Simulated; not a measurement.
Formation energy of CaC2-type LaC₂

Computed with an electronic-structure code (plane waves, PAW, 420 eV cutoff): PBEsol, scalar-relativistic, no spin polarisation, Γ-centred 12×12×12 mesh, 0.05 eV Gaussian smearing; PAW files: the program's generated set soft_2.

The start was a prototype's sites filled with these elements; the Crystallography Open Database holds the compound in this structure.

The structure is tetragonal, space group I4/mmm (No. 139). The conventional cell has a = 3.892 Å, b = 3.892 Å, c = 6.526 Å, α = 90.00°, β = 90.00°, γ = 90.00°. La (site symmetry 4/mmm) has 10 C at 2.62 to 2.83 Å as nearest neighbours. C (site symmetry 4mm) has 1 C at 1.29 Å as nearest neighbours. (Shells end 15 % past the nearest neighbour.)

The elements were computed in their standard states with the same datasets, cutoff and functional. Absolute energies hang on the potentials; compare differences alone.

Energy of the relaxed cell (3 atoms, smearing extrapolated to zero): -6655.033 eV. Elements, in eV/atom: La -6161.275, C -246.691.

Question: What is the formation energy?

Answer: [-6655.033 − (1 × -6161.275 + 2 × -246.691)] / 3 = -0.12 eV/atom, or -12 kJ per mole of atoms.

The value is for 0 K, without zero-point energy. A negative value shows stability against the elements alone, not against other compounds or structures.

The calculation's cell holds 19 valence electrons, an odd number. Without magnetic order each band takes two, so one stays part-filled and the crystal must be a metal. (Only strong correlation, outside this picture, could make a Mott insulator of it.)

For elements this heavy, spin–orbit coupling would shift levels and gaps; it isn't included here. Spin polarisation wasn't tried.

Run time: the PBEsol single point behind this (3 atoms in its input) took 13 s on 4 threads (processor not recorded). The program was a development build.
